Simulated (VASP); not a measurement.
# VS: relaxation of cell and atoms with PBE

Crystal: VS.

```
CELL_PARAMETERS angstrom
1.75553 1.01355 4.88410
-1.75553 1.01355 4.88410
0.00000 -2.02711 4.88410
ATOMIC_POSITIONS crystal
V 0.50000 0.50000 0.50000
S 0.00000 0.00000 0.00000
```

The cell was built by a generator and needn't be a form met in nature.

| Property | Result |
| --- | --- |
| Program | VASP 6.6.1 |
| Task | relaxation of cell and atoms |
| Functional | PBE |
| Potentials or basis | VASP PAW PBE potentials, release 64 (V_sv, S) |
| Cutoff | 600 eV |
| k mesh | 9 × 9 × 9 |
| Occupations | gaussian, width 0.05 eV |
| Spin | collinear spin, ferromagnetic start |
| Starting moments | [2.0, 0.0] μB |
| Further INCAR settings | ALGO = Normal; EDIFF = 1e-07; IBRION = 2; EDIFFG = -0.02; NSW = 60; ISIF = 3 |

```yaml
Relaxed_volume: 13.90 Å³/atom
Relaxed_cell: a = 3.674 Å, b = 3.674 Å, c = 3.674 Å, α = 51.20°, β = 51.20°, γ = 51.20°
Space_group_after_relaxing_to_0.05_Å: R-3m (No. 166)
Energy_gained_by_relaxing: 1511.3 meV/atom
Ionic_steps: 8
Pressure_after_relaxing: 0.0 GPa
Band_gap_on_the_k_mesh: none (metal or under the smearing width)
Net_moment: 0.00 μB per cell
Valence_electrons_inside_the_program's_atomic_spheres: V 11.53; S 3.76
```

Stress tensor (GPa, compression positive):
```
-0.02  0.00  0.00
 0.00 -0.02  0.00
 0.00  0.00  0.08
```

Step by step:
```
step  energy change (eV)  largest force (eV/Å)  pressure (GPa)  volume (Å³)
   1              0.0000                0.0000          -15.93        52.14
   2             -2.4557                0.0000          -20.52        34.38
   3             -0.5505                0.0000          125.27        19.18
   4             -2.9331                0.0000          -10.58        30.22
   5             -3.0223                0.0000            0.86        27.70
   6             -3.0212                0.0000           -1.44        28.12
   7             -3.0222                0.0000           -0.68        27.95
   8             -3.0225                0.0000            0.01        27.80
```

Final structure:
```
CELL_PARAMETERS angstrom
1.58758 0.91659 3.18414
-1.58758 0.91659 3.18414
0.00000 -1.83318 3.18414
ATOMIC_POSITIONS crystal
V 0.50000 0.50000 0.50000
S 0.00000 0.00000 0.00000
```

Levels at points of the mesh, in eV from the Fermi level:
Spin up:
```
           k point  band 7  band 8  band 9  band 10  band 11  band 12
(0.00, 0.00, 0.00)   -2.33   -1.39   -1.39    -1.00    -1.00    -0.58
```
Spin down:
```csv
k point,band 6,band 7,band 8,band 9,band 10,band 11,band 12,band 13
"(0.00, 0.00, 0.00)",-3.65,-2.33,-1.39,-1.39,-1.00,-1.00,-0.58,-0.58
```

Run time: 34 min on 1 thread of Intel(R) Xeon(R) 6975P-C (Granite Rapids), with other jobs on the host, peak memory 0.44 GiB.

Caveat: the volume moved by over 15 % at a fixed basis, so the end points are rough. With open d or f shells a metallic result of PBE can be an artefact of self-interaction; +U or a hybrid may open a gap.
